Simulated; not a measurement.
All numbers below come from an electronic-structure code, DFT PBE, scalar-relativistic, plane waves, PAW. All cells share a 420 eV cutoff and Γ-centred k meshes spaced at most about 0.3 Å⁻¹ (about 0.25 or finer for metals, 2π included). No spin polarisation.

All energies are static (0 K, no zero-point motion).

Compare these two cells of SnGe₃Se₄, each relaxed at this level.

A. Space group I4/mmm (No. 139), tetragonal, a = 5.778 Å, c = 11.533 Å. Around Sn lie 6 Se at 2.89–2.97 Å; Ge on a site of symmetry -4m2 is surrounded by 6 Se at 2.88–2.89 Å; Ge on a site of symmetry 4/mmm has 6 Se at 2.80–2.89 Å; Se on a site of symmetry 4mm has 5 Ge at 2.80–2.89 Å and 1 Sn at 2.97 Å; Se on a site of symmetry mmm is surrounded by 4 Ge at 2.88–2.89 Å and 2 Sn at 2.89 Å.

B. Space group R-3m (No. 166), trigonal, a = 4.070 Å, c = 40.045 Å. Around Sn lie 6 Se at 2.99 Å; Ge on a site of symmetry 3m has 6 Se at 2.84–2.85 Å; around Ge on a site of symmetry -3m lie 6 Se at 2.85 Å; around Se on its first site lie 6 Ge at 2.84–2.85 Å; Se on its second site is surrounded by 3 Ge at 2.85 Å and 3 Sn at 2.99 Å.

Problem. Which arrangement of the elements on these sites is preferred, and by what margin?

Solution. B is lower, by 15 meV/atom. The two share one framework of sites and differ in which element sits where. A has Sn and Ge ordered on rock salt sites, space group I4/mmm (No. 139), 24.1 Å³/atom and no gap on its mesh; B has Sn and Ge ordered on rock salt sites, space group R-3m (No. 166), 23.9 Å³/atom and a gap of 0.06 eV. Counting Ge or Se atoms around Sn (for each partner element, those within 1.25 times its shortest distance or 1.15 times the sum of covalent radii, where it is the nearest in units of that sum or under 1.3), A and B both have Sn 6. Both come from invented guesses.

For metals, differences of a few meV/atom aren't resolved. Cells relaxed within their symmetry can be saddle points.
